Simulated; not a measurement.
The elements of this relaxed trial crystal are hidden behind letters.

```
lattice vectors (Å)
  -1.9545    5.8677    2.7867
   1.9545   -5.8677    2.7867
   1.9545    5.8677   -2.7867
fractional positions
X 0.0023 0.0023 0.0000
Z 0.3375 0.0005 0.3370
Z 0.6635 0.0005 0.6630
Q 0.7825 0.2825 0.5000
Q 0.0756 0.2321 0.8434
Q 0.3887 0.2321 0.1566
```

Computed with DFT PBE, scalar-relativistic, plane waves, PAW. Settings of the last relaxation (6-atom cell): 420 eV, 8×8×8 k points, Gaussian smearing of 0.02 eV, no spin polarisation.

```
Space group                              : Imm2 (No. 44)
Conventional cell                        : a = 3.909 Å, b = 11.735 Å, c = 5.573 Å
Volume per atom                          : 21.31 Å³
Density                                  : 4.89 g/cm³
Energy over the elements                 : −0.724 eV/atom
Gap on the 8×8×8 mesh of the 6-atom cell : 1.86 eV
```

Energies are uncorrected and count from the elements' standard states at the same level.

Task: X is an s-block element of period 2, Z is a d-block element of period 4 and Q is a p-block element of period 4. Which elements are they?

Result: X = Be, Z = Zn, Q = Se, so the formula is BeZn2Se3. Density times volume gives a mean mass of 4.89 × 21.31/1.6605 = 62.8 u per atom, and this set has 62.8 u. Be is surrounded by 4 Se at 2.24–2.31 Å; around Zn lie 4 Se at 2.46–2.48 Å; Se on a site of symmetry mm2 is surrounded by 2 Be at 2.31 Å and 2 Zn at 2.48 Å; 1 more site not described. Other sets within the hints have nearly the same mass, so mass alone doesn't settle it; this one was computed.

Kohn–Sham gaps at this level usually fall short of measured ones. A later test with randomly moved atoms came back to the same energy, though modes that don't fit the test's cell weren't probed.

Cost: of two of the runs behind this (PBE cell relaxation; inputs of 6 atoms), the shorter needed 16 s of wall time and the longer 68 s, on one thread of AMD EPYC 9R45 (Zen 5). Launch command: `dft run input.yaml --threads 1 --pin off --max-ram 2560MiB --backend cpu --events-out ev --progress --plain --runs-dir out`. The hosts were shared, and the program was a development build.
